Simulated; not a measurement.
SrO, h-MgO type at its r2SCAN geometry, run in a plane-wave code at 3 levels of theory. Values at 0 K without nuclear motion; spin polarisation is off, and the phase may be a hypothetical one.

The LDA input:
```yaml
crystal:
  lattice:
    - [4.2700252752, 0.0, 0.0]
    - [-2.1350126376, 3.6979503631, 0.0]
    - [0.0, 0.0, 5.1444569814]
  atoms:
    - { symbol: Sr, position: [0.3333333333, 0.6666666667, 0.25] }
    - { symbol: Sr, position: [0.6666666667, 0.3333333333, 0.75] }
    - { symbol: O, position: [0.6666666667, 0.3333333333, 0.25] }
    - { symbol: O, position: [0.3333333333, 0.6666666667, 0.75] }
kpoints:
  mp_grid: { grid: [12, 12, 6] }
  band_path:
    path:
      - [0.0, 0.0, 0.0]
      - [0.5, 0.0, 0.0]
      - [0.3333333333, 0.3333333333, 0.0]
      - [0.0, 0.0, 0.5]
      - [0.5, 0.0, 0.5]
      - [0.3333333333, 0.3333333333, 0.5]
    npoints: 1
hamiltonian:
  xc: lda
scf:
  occupations: { method: fixed }
  n_extra_bands: 5
output:
  forces: true
  stress: true
  eigenvalues: true
```

Main results, then, where recorded, the levels near the gap in eV from the Fermi energy (columns number the bands from 0), one row a point of the path (Γ, M, K, A, L, H):
```
Crystal: 4 atoms, lattice volume = 81.233 Å³
Symmetry: 24 space group operations
Space group: P63/mmc (ITA 194)
```
```
Basis set: ecut = 420 eV, 1583 PW (Γ)
k-points: 76 of 864
SCF converged after 6 iterations
Free energy (F): -8005.221983 eV
Fermi energy:    5.606757 eV
--- Stress (GPa, compression-positive) ---
       -4.052630       0.000000       0.000000
        0.000000      -4.052630       0.000000
        0.000000       0.000000      -4.488550
  P = ⅓ Tr σ = -4.1979 GPa (-41.979 kbar)
```
```tsv
band_13	band_14	band_15	band_16	band_17	band_18
-0.875	-0.305	0.000	2.467	6.051	6.051
-0.339	-0.334	-0.262	4.175	4.718	4.977
-0.341	-0.341	-0.063	3.563	3.575	7.271
-1.087	-1.087	-1.087	4.184	4.184	7.821
-0.899	-0.424	-0.424	4.810	4.810	7.330
-0.847	-0.389	-0.389	4.243	4.243	7.534
```

LDA gives a direct gap of 2.47 eV at Γ.

r2SCAN. Against the first input these blocks differ (the band path and keys that only write files left aside):
```yaml
hamiltonian:
  xc: r2scan
```

```
Basis set: ecut = 500 eV, 2077 PW (Γ)
k-points: 76 of 864
SCF converged after 7 iterations
Free energy (F): -8253.765474 eV
Fermi energy:    5.695637 eV
--- Stress (GPa, compression-positive) ---
        0.001250       0.000000       0.000000
        0.000000       0.001250       0.000000
        0.000000       0.000000      -0.001702
  P = ⅓ Tr σ = 0.0003 GPa (0.003 kbar)
```
```tsv
band_13	band_14	band_15	band_16	band_17	band_18
-0.859	-0.295	0.000	3.032	6.779	6.779
-0.325	-0.311	-0.256	4.659	5.291	5.672
-0.324	-0.324	-0.062	4.060	4.180	7.912
-1.060	-1.060	-1.060	4.734	4.734	8.533
-0.876	-0.410	-0.410	5.317	5.317	8.038
-0.825	-0.373	-0.373	4.760	4.760	8.237
```

The r2SCAN gap is direct at Γ: 3.03 eV. The mean stress is close to zero (0.00 GPa).

r2SCANh. Against the first input these blocks differ (the band path and keys that only write files left aside):
```yaml
kpoints:
  mp_grid: { grid: [6, 6, 4] }
hamiltonian:
  xc: r2scanh
```

```
Basis set: ecut = 500 eV, 2077 PW (Γ)
k-points: 21 of 144
hybrid outer 1: dexx = +6.974e-4 eV, tail = 4.37e-7 eV
hybrid outer 2: dexx = +4.154e-9 eV, tail = 3.30e-9 eV, Δε = 3.92e-4 eV
hybrid SCF converged: 2 outer / 9 inner (+4 warm-up)
Free energy (F): -8253.176079 eV
Fermi energy:    5.165316 eV
--- Stress (GPa, compression-positive) ---
       -0.333912       0.000000       0.000000
        0.000000      -0.333912       0.000000
        0.000000       0.000000      -0.458616
  P = ⅓ Tr σ = -0.3755 GPa (-3.755 kbar)
```
```tsv
band_13	band_14	band_15	band_16	band_17	band_18
-0.879	-0.315	0.000	3.769	7.667	7.667
-0.342	-0.318	-0.255	5.451	6.111	6.531
-0.337	-0.337	-0.057	4.845	4.989	8.778
-1.079	-1.079	-1.079	5.502	5.502	9.473
-0.898	-0.416	-0.416	6.123	6.123	8.948
-0.846	-0.377	-0.377	5.560	5.560	9.143
```

With r2SCANh the gap is 3.77 eV and direct, at Γ. The mean stress, -0.4 GPa, is small, and the program warns that its thresholds are loose for a hybrid's stress.

Small level splittings and stresses of the hybrids carry the error of their coarser meshes.

Totals of different functionals can't be compared.

The meshes of the hybrids are coarse, so their gaps aren't converged to the digits shown.

Time and hardware: 6 timed runs behind this (inputs of 4 atoms) took 4.4 s to 2.5 min of wall time each (median 13 s), on 2 threads of Intel Xeon at 2.7 GHz. Of these: LDA single point, 4.4 s; r2SCAN single point, 11 s; r2SCAN relaxation, 14 s; r2SCANh single point, 2.5 min. Launch command: `dft run input.yaml --threads 2 --pin off --max-ram 2211MiB --backend cpu --events-out ev --progress --plain --runs-dir out`. The times give a sense of scale, and aren't a controlled comparison. The hosts were shared, so the times are rough. The program was a development build.
